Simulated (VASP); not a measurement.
Crystal: Hf2O3.

```
Hf O
1.0
     5.07656    0.00000    0.13571
     0.00000    5.23922    0.00000
    -0.71772    0.00000    4.87508
Hf O
4 6
Direct
  0.28058 0.04216 0.21472
  0.71942 0.54216 0.28528
  0.73276 0.96461 0.78405
  0.26724 0.46461 0.71595
  0.55493 0.23597 0.51031
  0.44506 0.73597 0.98969
  0.09553 0.38203 0.30119
  0.90446 0.88203 0.19881
  0.89753 0.61713 0.70463
  0.10247 0.11713 0.79537
```

The cell was built by a generator and needn't be a form met in nature.

- Program: VASP 6.6.1
- Task: relaxation of cell and atoms
- Functional: PBE
- Potentials or basis: VASP PAW PBE potentials, release 64 (Hf_pv, O)
- Cutoff: 600 eV
- k mesh: 4 × 4 × 4
- Occupations: gaussian, width 0.05 eV
- Spin: no spin polarisation

At the start: pressure -1.0 GPa; volume 13.02 Å³/atom.

**Question.** How do energy, volume and symmetry change on relaxing?

**Answer.** Over 45 steps the energy falls by 30.2 meV/atom and the volume is 11.97 Å³/atom (-8.1 %); space group P2_12_12 (No. 18, to 0.05 Å).

The path:
```csv
step,energy change (eV),largest force (eV/Å),pressure (GPa),volume (Å³)
1,0.0000,0.1964,-1.05,130.17
3,-0.0049,0.1156,0.32,129.42
5,-0.0089,0.1148,-0.10,129.54
7,-0.0113,0.0499,-0.06,129.34
9,-0.0132,0.1549,0.26,128.90
11,-0.0142,0.1617,0.16,128.83
13,-0.0178,0.1992,-0.29,128.54
15,-0.0227,0.4293,-2.10,127.32
17,-0.0245,0.4501,-2.16,127.12
19,-0.0337,0.5566,-2.44,126.20
21,-0.0575,1.0895,-2.55,122.40
23,-0.0608,1.0121,-2.68,122.98
25,-0.0682,1.0930,-2.18,121.85
27,-0.1085,0.9832,-1.35,121.22
29,-0.2034,0.5486,3.04,118.40
31,-0.2709,0.3184,-1.15,120.36
33,-0.2872,0.2374,-0.95,120.24
35,-0.3003,0.0762,-0.02,119.75
37,-0.3011,0.0371,0.04,119.70
39,-0.3015,0.0293,0.10,119.65
41,-0.3018,0.0216,-0.01,119.69
43,-0.3019,0.0138,-0.04,119.68
45,-0.3020,0.0092,-0.02,119.65
```

Final structure:
```
Hf O
1.0
     5.19326    0.00000    0.47434
     0.00000    5.21084    0.00000
    -0.40119    0.00000    4.38488
Hf O
4 6
Direct
  0.26354 0.02988 0.24867
  0.73646 0.52988 0.25133
  0.73666 0.96694 0.74885
  0.26334 0.46694 0.75115
  0.54311 0.24831 0.50006
  0.45689 0.74831 0.99994
  0.11908 0.41021 0.25240
  0.88092 0.91021 0.24760
  0.88072 0.58656 0.75246
  0.11928 0.08656 0.74754
```

The PBE cell relaxation behind this (10 atoms in its input) took 36 min of wall time on one MPI rank of Intel Xeon 6975P-C (Granite Rapids). Launch command: `mpirun -np 1 vasp_std > vasp.out`. The host was shared with other jobs.
